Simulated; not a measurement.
## SrMg$_{2}$Sn$_{2}$, a known structure type with other elements, at an estimated volume

```yaml
crystal:
  lattice:
    - [2.06509, 3.57684, 0.00000]
    - [-2.06509, 3.57684, 0.00000]
    - [0.00000, -2.38456, 8.75289]
  atoms:
    - { symbol: Sn, position: [0.00000, 0.00000, 0.00000] }
    - { symbol: Sn, position: [0.58310, 0.58310, 0.74930] }
    - { symbol: Mg, position: [0.38480, 0.38480, 0.15440] }
    - { symbol: Mg, position: [0.20000, 0.20000, 0.60000] }
    - { symbol: Sr, position: [0.79180, 0.79180, 0.37540] }
```

Level: PBE, no spin polarisation; 420 eV; 7×7×7 Γ-centred mesh; cold occupations (width 0.0504 eV); the program, fixed geometry.

- Stress: The pressure is 10.3 GPa (compression positive), so with the atoms held at these fractions the cell would first expand; the forces are large, so a full relaxation may end otherwise. The principal stresses 6.3, 12.3, 12.3 GPa differ, so its shape would change too.
- Contacts: Sn–Mg at 2.72 Å: least valence density 0.19 e/Å³ and ELF 0.16 there. Mg–Sr at 3.07 Å: least valence density 0.11 e/Å³ and ELF 0.26 there. Both are smooth PAW fields, read partly inside the augmentation spheres.
- Charges: Bader charges in e: Sr +0.85, Mg +0.62, Sn -1.06 to -1.03. In the mean Sr gives up most and Sn takes most.
- Formation energy: 0.39 eV an atom against the elements' usual phases (free molecules for gases, crystals otherwise, with no correction for O₂ or N₂), so at this geometry it isn't bound against them. Relaxing would lower it.
- Forces: The largest is on Sn2: 1.29 eV/Å, components (0.00, 0.00, 1.29). It makes 119° with the line to a nearest neighbour, Mg4 at 2.72 Å.
- Electronic structure: It is a metal, with about 4.1 states/eV a cell as the mean within 0.25 eV of the Fermi level.

Origin: a known structure type with other elements, at an estimated volume, so it need not be a known compound.

The run behind this (5 atoms in its input) took 79 s of wall time on one thread (processor not recorded). The program was a development build.
